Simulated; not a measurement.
BaF2 in the MoSi2-type structure

Method: PBE, scalar-relativistic; no spin polarisation; PAW, 420 eV, Γ-centred 14×14×14 mesh, 0.05 eV Gaussian smearing. The datasets are the program's generated set soft_2.

```
Ba F
1.0
    -1.82950    1.82950    3.88521
     1.82950   -1.82950    3.88521
     1.82950    1.82950   -3.88521
Ba F
1 2
Direct
  0.00000 0.00000 0.00000
  0.34068 0.34068 0.00000
  0.65932 0.65932 0.00000
```

This is a trial structure; measured cells of the compound in the Crystallography Open Database are in space group Fm-3m.

Cell and atoms are those of this level's equilibrium.

Elastic constants come from the stress of slightly strained cells with relaxed atoms, in GPa, Voigt order xx, yy, zz, yz, xz, xy in the Cartesian frame of the vectors above.

```
102.6  19.6  33.9   0.0   0.0   0.0
 19.6 102.6  33.9   0.0   0.0   0.0
 33.9  33.9 177.5   0.0   0.0   0.0
  0.0   0.0   0.0  -5.7   0.0   0.0
  0.0   0.0   0.0   0.0  -5.7   0.0
  0.0   0.0   0.0   0.0   0.0  15.0
```

Task: Is the crystal mechanically stable, and what are its polycrystalline moduli?

Result: Unstable: the tensor has an eigenvalue of -5.7 GPa, so some strain lowers the energy and averaged moduli mean nothing. This holds for the static lattice at 0 K; thermal motion can hold such a phase at higher temperature.

It ran for 4.9 min on 2 threads of Arm Neoverse V2, with other jobs on the host, peak memory 0.82 GiB.

No spin–orbit coupling, a notable omission for heavy elements.
